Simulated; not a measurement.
# Kick test of a cell of GeCl2

It was reached by relaxing an invented guess, and it needn't be the stable form of this composition.

Theory: DFT PBE+D3(BJ), scalar-relativistic, plane waves, PAW. Cutoff 420 eV; k points 8×6×1 on the computed 12-atom cell (Γ-centred); Gaussian smearing, width 0.02 eV; no spin polarisation.

The cell below (12 atoms, space group P1 (No. 1)) is relaxed within its symmetry.

```
Ge Cl
1.0
     3.92710    0.00000    0.00000
     1.89227    3.54329    0.00000
     1.85500    1.04954   23.44920
Ge Cl
4 8
Direct
  0.89049 0.80883 0.00013
  0.05439 0.95620 0.49991
  0.47040 0.00804 0.75000
  0.48693 0.36255 0.24995
  0.31789 0.07315 0.93735
  0.48205 0.22023 0.43713
  0.77383 0.48948 0.56270
  0.60975 0.34223 0.06292
  0.70959 0.43718 0.81279
  0.87295 0.58904 0.31273
  0.08414 0.78060 0.68722
  0.24760 0.93247 0.18715
```

For the test it was strained at random (σ = 1.5 % a component), the atoms were moved at random (σ = 0.10 Å), and all was relaxed again on a coarse 4×4×1 mesh (in the run’s order of axes) with 0.10 eV smearing, with no symmetry imposed.

**Question.** Is the structure stable against such a distortion?

**Answer.** It returns, within 1 meV/atom of the unmoved cell on that mesh and with the same symmetry when read at 0.1 Å. No instability shows in this cell; modes of other wave vectors, which need another repeat, aren't tested.

Wall time of the runs with 12 atoms in the input, where recorded: PBE+D3(BJ) single point, 3.9 s; PBE+D3(BJ) cell relaxation (2 runs), 30 to 39 s each. They ran on 4 threads of Arm Neoverse V2. Launch command: `dft run input.yaml --threads 4 --pin off --max-ram 8192MiB --backend cpu --events-out ev --progress --plain --runs-dir out`. Each time covers all that its run computed. The hosts were shared, so the times are rough. The program was a development build.
